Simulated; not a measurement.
# Ga2AsP: a single-point run

Wanted: a converged single-point run for Ga2AsP, and a check of what comes out. The structure is shown as the input types it. The cell is built on a prototype (ordering on wurtzite) and needn't be the phase found in nature.

Computed with an electronic-structure code (density functional or hybrid calculation with the settings of its input, plane waves (as first typed), unless a step's input says otherwise).

4 further runs of the same task are left out: 1 for a known fault of the program, 3 that didn't finish.

### 1 The structure to begin with

It takes space group P3m1 (No. 156, trigonal). The conventional cell has a = 3.918 Å, b = 3.918 Å, c = 6.459 Å, α = 90.00°, β = 90.00°, γ = 120.00°. Around P (site symmetry 3m) lie 4 Ga at 2.37 to 2.39 Å. As (site symmetry 3m) is surrounded by 4 Ga at 2.42 to 2.46 Å. Ga (site symmetry 3m) is surrounded by 1 P at 2.37 Å and 3 As at 2.42 Å. Ga (site symmetry 3m) is surrounded by 3 P at 2.39 Å and 1 As at 2.46 Å.

As a file:

```
P As Ga
1.0
     3.91839    0.00000    0.00000
    -1.95919    3.39343    0.00000
     0.00000    0.00000    6.45881
P As Ga
1 1 2
Direct
  0.66667 0.33333 0.99987
  0.33333 0.66667 0.49884
  0.66667 0.33333 0.63292
  0.33333 0.66667 0.11837
```

### 2 Running it

input.yaml

```yaml
crystal:
  lattice:
    - [3.9183897704, 0.0, 0.0]
    - [-1.9591948852, 3.3934250831, 0.0]
    - [0.0, 0.0, 6.4588142234]
  atoms:
    - { symbol: P, position: [0.6666666667, 0.3333333333, -0.0001326267] }
    - { symbol: As, position: [0.3333333333, 0.6666666667, 0.4988408442] }
    - { symbol: Ga, position: [0.6666666667, 0.3333333333, 0.6329185593] }
    - { symbol: Ga, position: [0.3333333333, 0.6666666667, 0.1183732232] }
kpoints:
  mp_grid: { grid: [6, 6, 4] }
hamiltonian:
  xc: pbe
scf:
  occupations: { method: fixed }
  n_extra_bands: 5
  convergence: { dr2_threshold: 1.0 }
  max_iter: 69
output:
  forces: true
  stress: true
  eigenvalues: true
```

Command:

```
dft run input.yaml --threads 4 --pin off --max-ram 3686MiB --backend cpu --events-out ev --progress --plain --runs-dir out
```

Q: Will this input give a usable result? If not, why, and what should change?

The program finished normally, with warnings (force scf threshold loose, stress scf threshold loose, unresolved pair at count). Its log warns: «scf.convergence.dr2_threshold = 1e0 eV is looser than this run's default, which is 1e-7 eV or tighter. The error in the forces grows as the threshold's square root ...»

The threshold asked is loose, but the program put off the close and ended at dr2 = 1.6e-7, so little accuracy was lost here.

The test: delete scf.convergence.dr2_threshold (the default then holds).

Time and hardware: of two timed runs behind this (inputs of 4 atoms), the shorter needed 2.3 s of wall time and the longer 2.8 s, on 4 threads (processor not recorded). Among them: PBE single point, 2.8 s. The program was a development build.
